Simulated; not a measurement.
# In in place of Al: AlGaN2 and InGaN2

These are results of DFT PBE, scalar-relativistic, plane waves, PAW, not measurements. Settings: cutoff 420 eV, Γ-centred meshes spaced at most about 0.3 Å⁻¹ (2π included), Gaussian smearing. No spin polarisation.

Energies over the elements count from the elements' standard structures at the same level (N₂ as a molecule), with no fitted energy shifts.

AlGaN2 in the chalcopyrite type (I-42d (No. 122); invented) has a = 4.473 Å, c = 8.955 Å, 11.20 Å³/atom, shortest distance 1.90 Å (Al–N), formation energy -0.892 eV/atom, a gap of 2.71 eV on its mesh:

```cif
data_structure
_symmetry_space_group_name_H-M 'I-42d'
_symmetry_Int_Tables_number 122
_cell_length_a 4.4726
_cell_length_b 4.4726
_cell_length_c 8.9547
_cell_angle_alpha 90.000
_cell_angle_beta 90.000
_cell_angle_gamma 90.000
_cell_volume 179.13
loop_
_atom_site_label
_atom_site_type_symbol
_atom_site_symmetry_multiplicity
_atom_site_Wyckoff_symbol
_atom_site_fract_x
_atom_site_fract_y
_atom_site_fract_z
_atom_site_occupancy
Al1 Al 4 a 0.00000 0.00000 0.00000 1
Ga1 Ga 4 b 0.50000 0.00000 0.25000 1
N1 N 8 d 0.76349 0.25000 0.12500 1
```

Task: The element In takes the place of Al, and the cell is relaxed in the same type. What changes?

Result: InGaN2 (invented) has a = 4.818 Å, c = 9.477 Å, 13.75 Å³/atom, shortest distance 1.98 Å (Ga–N), formation energy -0.133 eV/atom, a gap of 0.32 eV on its mesh. The volume per atom changes by +22.8 % and the formation energy by +0.760 eV/atom (from unrounded values). The gap narrows by 2.39 eV. The covalent radius goes from 1.21 Å (Al) to 1.42 Å (In), a change of +0.21 Å, and the nearest contact of that site goes from 1.90 Å (Al–N) to 2.18 Å (In–N); the electronegativity goes from 1.61 to 1.78. The lowest form of AlGaN2 computed here is another, Pna2_1 (invented), 10 meV/atom lower.

```
In Ga N
1.0
    -2.40899    2.40899    4.73854
     2.40899   -2.40899    4.73854
     2.40899    2.40899   -4.73854
In Ga N
2 2 4
Cartesian
  0.0000 0.0000 4.7385
  2.4090 0.0000 2.3693
  0.0000 0.0000 0.0000
  0.0000 2.4090 2.3693
  1.0331 3.6135 1.1846
  1.3759 -1.2045 5.9232
  1.2045 1.3759 3.5539
  1.2045 1.0331 -1.1846
```

Kohn–Sham gaps at this level usually fall short of measured ones. Small gaps are read on the mesh alone, which can miss the band edge. A cell with a lower form of its own composition isn't stable at this level. Some candidate types were left out of the draw beforehand, so a known form may be missing.

Replacing Al with In expands the lattice, weakens binding relative to the elements and nearly closes the gap. In–N bonds are longer and weaker than Al–N bonds because the larger, more diffuse In valence orbitals overlap less well with nitrogen and the bond is less polar. Nitrogen shifts towards Ga to accommodate unequal bonds of 1.98 Å and 2.18 Å, which suggests residual strain within the network.

The conduction-band edge in such nitrides is largely cation s with nitrogen s admixture, antibonding in character. The deeper In s level and the longer bonds lower it, which probably accounts for most of the narrowing. Even so, 0.32 eV is far below the gap known for In–Ga nitride alloys of similar composition; the semilocal functional probably places the In d states too high, so that their repulsion with nitrogen p raises the valence edge too far.

The preference of AlGaN2 for Pna2_1 fits the usual wurtzite-like stacking of these nitrides. The negative formation energy of InGaN2 doesn't establish stability against separation into GaN and InN.
